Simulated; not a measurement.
## A trial form of GaSn4S3

Method: DFT PBE, scalar-relativistic, plane waves, PAW. Cutoff 420 eV, Gaussian smearing, Γ-centred meshes. Cell and atoms relax first on a coarse mesh, the cell is then made exact in the group found at 0.06 to 0.08 Å, and last on a converged mesh; the steps can't lower the symmetry of their start. No spin polarisation.

This trial cell of GaSn4S3 was written down by chemical analogy (P4/nmm, No. 129). Its size is a guess.

```
CELL_PARAMETERS angstrom
4.15000 0.00000 0.00000
0.00000 4.15000 0.00000
0.00000 0.00000 22.30000
ATOMIC_POSITIONS crystal
Ga 0.00000 0.50000 0.06250
Ga 0.50000 0.00000 0.93750
Sn 0.00000 0.50000 0.43750
Sn 0.00000 0.50000 0.18750
Sn 0.00000 0.50000 0.93750
Sn 0.00000 0.50000 0.68750
Sn 0.50000 0.00000 0.81250
Sn 0.50000 0.00000 0.56250
Sn 0.50000 0.00000 0.31250
Sn 0.50000 0.00000 0.06250
S 0.00000 0.50000 0.31250
S 0.00000 0.50000 0.81250
S 0.00000 0.50000 0.56250
S 0.50000 0.00000 0.68750
S 0.50000 0.00000 0.18750
S 0.50000 0.00000 0.43750
```

Energies over the elements count from the elements' standard structures at the same level, with no fitted energy shifts. The references include grey tin.

Question: Which structure results?

Answer: The symmetry stays P4/nmm (No. 129). The volume per atom grows by 6.8 %, from 24.0 to 25.6 Å³. The shortest distance goes from 2.79 Å (Ga–Sn and Sn–S) to 2.64 Å (Sn–S). Conventional cell: a = 4.110 Å, c = 24.279 Å. Ga has 6 Sn at 2.88–3.06 Å; around Sn on its first site lie 1 S at 2.64 Å and 4 S at 2.91 Å; Sn on its second site has 1 S at 2.66 Å, 4 S at 2.91 Å and 1 Ga at 3.06 Å; Sn on its third site is surrounded by 5 Ga at 2.88–2.91 Å and 1 S at 3.22 Å; S on its first site is surrounded by 1 Sn at 2.66 Å and 4 Sn at 2.91 Å; 3 more sites not described.

```cif
data_structure
_symmetry_space_group_name_H-M 'P 1'
_symmetry_Int_Tables_number 1
_cell_length_a 4.1098
_cell_length_b 4.1098
_cell_length_c 24.2791
_cell_angle_alpha 90.000
_cell_angle_beta 90.000
_cell_angle_gamma 90.000
_cell_volume 410.08
loop_
_atom_site_label
_atom_site_type_symbol
_atom_site_fract_x
_atom_site_fract_y
_atom_site_fract_z
_atom_site_occupancy
Ga1 Ga 0.00000 0.50000 0.05841 1
Ga2 Ga 0.50000 0.00000 0.94159 1
Sn1 Sn 0.00000 0.50000 0.44184 1
Sn2 Sn 0.00000 0.50000 0.18433 1
Sn3 Sn 0.00000 0.50000 0.93965 1
Sn4 Sn 0.00000 0.50000 0.69711 1
Sn5 Sn 0.50000 0.00000 0.81567 1
Sn6 Sn 0.50000 0.00000 0.55816 1
Sn7 Sn 0.50000 0.00000 0.30289 1
Sn8 Sn 0.50000 0.00000 0.06035 1
S1 S 0.00000 0.50000 0.29388 1
S2 S 0.00000 0.50000 0.80702 1
S3 S 0.00000 0.50000 0.55046 1
S4 S 0.50000 0.00000 0.70612 1
S5 S 0.50000 0.00000 0.19298 1
S6 S 0.50000 0.00000 0.44954 1
```

Question: Give its energy and gap.

Answer: The energy over the elements is −0.28 eV/atom. The gap on the 8×8×2 mesh of the 16-atom cell is 0 eV (a metal).

The last run used Gaussian smearing of 0.10 eV. Weakly bound directions are ill-defined at this level, which has no dispersion term. The reference form of S is held partly by dispersion forces, which this level lacks. Symmetry constrained the relaxation, so the result can be a saddle point. Another cell of the same search, in P1, lies 17 meV/atom lower, so this cell isn't the stable form at this level.

Cost: 3 of the runs behind this (PBE cell relaxation; inputs of 8 to 16 atoms) took 2 to 7.8 min of wall time each, on one thread of Intel Xeon 6975P-C (Granite Rapids). Launch command: `dft run input.yaml --threads 1 --pin off --max-ram 2560MiB --backend cpu --events-out ev --progress --plain --runs-dir out`. The hosts were shared, so the times are rough. The program was a development build.
